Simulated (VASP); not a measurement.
The system is GeSe.

```xyz
2
Lattice="1.9350 1.1172 3.3367 -1.9350 1.1172 3.3367 0.0000 -2.2343 3.3367" Properties=species:S:1:pos:R:3 pbc="T T T"
Ge    0.0000    0.0000    0.0778
Se    0.0000    0.0000    4.7169
```

The cell was built by a generator and needn't be a form met in nature.

| Item | Value |
| --- | --- |
| Program | VASP 6.6.1 |
| Task | relaxation of cell and atoms |
| Functional | optB86b-vdW |
| Potentials or basis | VASP PAW PBE potentials, release 64 (Ge_d, Se) |
| Cutoff | 600 eV |
| k mesh | 9 × 9 × 8 |
| Occupations | gaussian, width 0.03 eV |
| Spin | no spin polarisation |

At the start: pressure 4.8 GPa; volume 21.64 Å³/atom.

**Question.** Where does the relaxation end?

**Answer.** Over 12 steps the energy falls by 26.1 meV/atom and the volume is 22.99 Å³/atom (+6.2 %); space group R3m (No. 160, to 0.05 Å).

The path:
```csv
step,energy change (eV),largest force (eV/Å),pressure (GPa),volume (Å³)
1,0.0000,0.4676,4.82,43.28
2,-0.0449,0.0555,-1.59,47.49
3,-0.0511,0.0636,-0.25,46.33
4,-0.0510,0.0731,0.05,46.25
5,-0.0514,0.0565,0.04,46.18
6,-0.0517,0.0370,0.08,46.09
7,-0.0517,0.0010,0.18,45.91
8,-0.0518,0.0206,0.09,46.01
9,-0.0519,0.0064,-0.07,46.12
10,-0.0519,0.0028,-0.15,46.15
11,-0.0520,0.0034,-0.14,46.11
12,-0.0521,0.0069,-0.03,45.98
```

Final structure:
```
Ge Se
1.0
     1.98015    1.14324    3.38516
    -1.98015    1.14324    3.38516
     0.00000   -2.28649    3.38516
Ge Se
1 1
Direct
  0.00457 0.00457 0.00457
  0.47443 0.47443 0.47443
```

Caveat: the PAW data sets were made with another functional, which shifts forces and pressure a little.

Run time: the optB86b-vdW cell relaxation behind this (2 atoms in its input) took 7.5 min of wall time on one MPI rank of Intel Xeon 6975P-C (Granite Rapids). Command: `mpirun -np 1 vasp_std > vasp.out`. The host was shared with other jobs.
